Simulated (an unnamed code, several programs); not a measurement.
Ag₂BrCl as one 4-atom ordering (R-3m) on the rocksalt lattice, relaxed with r2SCAN in the unnamed code (plane waves, PAW): the symmetry is R-3m (No. 166, trigonal); conventional cell a = 4.015 Å, c = 19.552 Å, 22.75 Å³ an atom. Cl has 6 Ag at 2.79 Å; Br has 6 Ag at 2.87 Å; Ag has 3 Cl at 2.79 Å and 3 Br at 2.87 Å. The cell was then scaled with its shape and fractional coordinates held, which makes it stiffer than a relaxed compression. No spin polarisation and no zero-point or thermal motion; the cell was built from a prototype and may be hypothetical.

```tsv
V (Å³/atom)	E (meV/atom)
21.385	13.66
22.068	3.14
22.751	0.00
24.116	11.01
```

Question: Pass a cubic E = c₀ + c₁u + c₂u² + c₃u³, with u = V − 22.580 Å³, through these points.

Answer: c₀ = 0.16, c₁ = -2.102, c₂ = 6.939, c₃ = -0.6323 (meV and Å³).

Question: Where is the minimum, and what bulk modulus follows?

Answer: dE/du = 0 at u = +0.155, so V₀ = 22.73 Å³. B = V₀ d²E/dV² = 22.73 × (2c₂ + 6c₃u) = 22.73 × 13.291 = 302 meV/Å³, and 1 meV/Å³ is 0.16022 GPa: 48 GPa. A third-order Birch-Murnaghan fit to all five points gives 22.74 Å³ and 48 GPa.

Question: Predict the energy and the pressure at the withheld volume, 23.433 Å³.

Answer: With u = +0.853: E ≈ 3.02 meV and P = −dE/dV ≈ -1.34 GPa. The run gives 2.96 meV and, from its stress, -1.33 GPa.

Run times: 5 of the runs behind this (r2SCAN single point; inputs of 4 atoms) took 4.7 to 6.1 s of wall time each (median 4.8 s), on 2 threads of Arm Neoverse V2. Launch command: `dft run input.yaml --threads 2 --pin off --max-ram 2764MiB --backend cpu --events-out ev --progress --plain --runs-dir out`. The hosts were shared with other jobs. The unnamed code was a development build.
